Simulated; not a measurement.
The guess for Ga2SbN3 was proposed by analogy with related compounds (Cmc2_1, No. 36). Its size is a guess.

```
CELL_PARAMETERS angstrom
5.30000 -3.07500 0.00000
5.30000 3.07500 0.00000
0.00000 0.00000 5.75000
ATOMIC_POSITIONS crystal
Ga 0.48090 0.17030 0.00000
Ga 0.17030 0.48090 0.50000
Ga 0.51910 0.82970 0.50000
Ga 0.82970 0.51910 0.00000
Sb 0.17030 0.82970 0.00760
Sb 0.82970 0.17030 0.50760
N 0.16310 0.54770 0.08850
N 0.45230 0.83690 0.08850
N 0.88650 0.11350 0.14220
N 0.54770 0.16310 0.58850
N 0.83690 0.45230 0.58850
N 0.11350 0.88650 0.64220
```

These are results of an electronic-structure code, DFT PBE, scalar-relativistic, plane waves, PAW, not measurements. Cutoff 420 eV, Gaussian smearing, Γ-centred meshes. Cell and atoms relax first on a coarse mesh, the cell is then made exact in the group found at 0.06 to 0.08 Å, and last on a converged mesh; the steps can't lower the symmetry of their start. No spin polarisation.

A guess keeps its type if space group and coordination stay and the shape of the cell changes little (axis ratios within about 15 %, angles within 6°); the volume may change.

Question: Does it keep its structure type, or change into something else?

Answer: It doesn't keep its type. The symmetry stays Cmc2_1 (No. 36). The volume per atom shrinks by 11.2 %, from 15.6 to 13.9 Å³. The shortest distance goes from 1.81 Å (Sb–N) to 1.94 Å (Ga–N). Counting neighbours within 15 % of an atom's shortest distance, the start has Ga 4, N 1/2, Sb 3 and the end Ga 4, N 3/4, Sb 4. In detail, at the end around Ga lie 4 N at 1.94–2.04 Å; around Sb lie 4 N at 2.22–2.31 Å; N on a site of symmetry 1 is surrounded by 3 Ga at 1.94–1.96 Å and 1 Sb at 2.31 Å; 1 more site not described.

```yaml
crystal:
  lattice:
    - [5.19217, -2.88784, 0.00000]
    - [5.19217, 2.88784, 0.00000]
    - [0.00000, 0.00000, 5.55095]
  atoms:
    - { symbol: Ga, position: [0.49566, 0.15167, 0.50239] }
    - { symbol: Ga, position: [0.15167, 0.49566, 0.00239] }
    - { symbol: Ga, position: [0.50434, 0.84833, 0.00239] }
    - { symbol: Ga, position: [0.84833, 0.50434, 0.50239] }
    - { symbol: Sb, position: [0.20312, 0.79688, 0.55687] }
    - { symbol: Sb, position: [0.79688, 0.20312, 0.05687] }
    - { symbol: N, position: [0.17294, 0.43507, 0.65505] }
    - { symbol: N, position: [0.56493, 0.82706, 0.65505] }
    - { symbol: N, position: [0.82265, 0.17735, 0.45505] }
    - { symbol: N, position: [0.43507, 0.17294, 0.15505] }
    - { symbol: N, position: [0.82706, 0.56493, 0.15505] }
    - { symbol: N, position: [0.17735, 0.82265, 0.95505] }
```

The last run used a 6×6×6 mesh for its 12-atom cell and Gaussian smearing of 0.02 eV. These runs have no spin–orbit coupling, which can matter for Sb. A later test with randomly moved atoms came back to the same energy, though modes that don't fit the test's cell weren't probed.

In counts of neighbours, a slash parts the counts of unlike sites.

Time and hardware: 3 of the runs behind this (inputs of 12 atoms; 1 unconverged or failed) lasted 70 s to 3.5 min of wall time each, on one thread of Intel Xeon Platinum 8375C (Ice Lake). Launch command: `dft run input.yaml --threads 1 --pin off --max-ram 2560MiB --backend cpu --events-out ev --progress --plain --runs-dir out`. The hosts were shared, so the times are rough. The program was a development build.
